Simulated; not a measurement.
This guess for ZnCd2SeS2 is about to be relaxed.

```cif
data_structure
_symmetry_space_group_name_H-M 'P 1'
_symmetry_Int_Tables_number 1
_cell_length_a 3.9560
_cell_length_b 3.9560
_cell_length_c 9.6910
_cell_angle_alpha 90.000
_cell_angle_beta 90.000
_cell_angle_gamma 120.000
_cell_volume 131.34
loop_
_atom_site_label
_atom_site_type_symbol
_atom_site_fract_x
_atom_site_fract_y
_atom_site_fract_z
_atom_site_occupancy
Zn1 Zn 0.00000 0.00000 0.00000 1
Cd1 Cd 0.33333 0.66667 0.33333 1
Cd2 Cd 0.66667 0.33333 0.66667 1
Se1 Se 0.33333 0.66667 0.58333 1
S1 S 0.66667 0.33333 0.91667 1
S2 S 0.00000 0.00000 0.25000 1
```

Theory: DFT PBE, scalar-relativistic, plane waves, PAW. Cutoff 420 eV, Gaussian smearing, Γ-centred meshes. Cell and atoms relax first on a coarse mesh, the cell is then made exact in the group found at 0.06 to 0.08 Å, and last on a converged mesh; the steps can't lower the symmetry of their start. No spin polarisation.

A guess keeps its type if space group and coordination stay and the shape of the cell changes little (axis ratios within about 15 %, angles within 6°); the volume may change.

Question: Does this structure survive the relaxation?

Answer: It keeps its type. The symmetry stays P3m1 (No. 156). The volume per atom grows by 15.0 %, from 21.9 to 25.2 Å³. The shortest distance goes from 2.42 Å (Cd–S, Cd–Se and Zn–S) to 2.35 Å (Zn–S). The ratio c/a of the conventional cell changes by a factor of 1.01. Counting neighbours within 15 % of an atom's shortest distance, the start has Cd 4, S 4, Se 4, Zn 4 and the end Cd 4, S 4, Se 4, Zn 4.

Energies over the elements count from the elements' standard structures at the same level, with no fitted energy shifts.

Question: At what energy does it end?

Answer: −0.658 eV/atom.

The last run used a 12×12×4 mesh (in the run's order of axes) for its 6-atom cell and Gaussian smearing of 0.02 eV. The reference forms of S and Se are held partly by dispersion forces, which this level lacks. Symmetry constrained the relaxation, so the result can be a saddle point. Another cell of the same search, in Imm2, lies 29 meV/atom lower, so this cell isn't the stable form at this level.

Run times: 3 of the runs behind this (PBE cell relaxation; inputs of 6 atoms) took 26 s to 2.8 min of wall time each, on one thread of Intel Xeon Platinum 8488C (Sapphire Rapids). Launch command: `dft run input.yaml --threads 1 --pin off --max-ram 2560MiB --backend cpu --events-out ev --progress --plain --runs-dir out`. The hosts were shared with other jobs. The program was a development build.
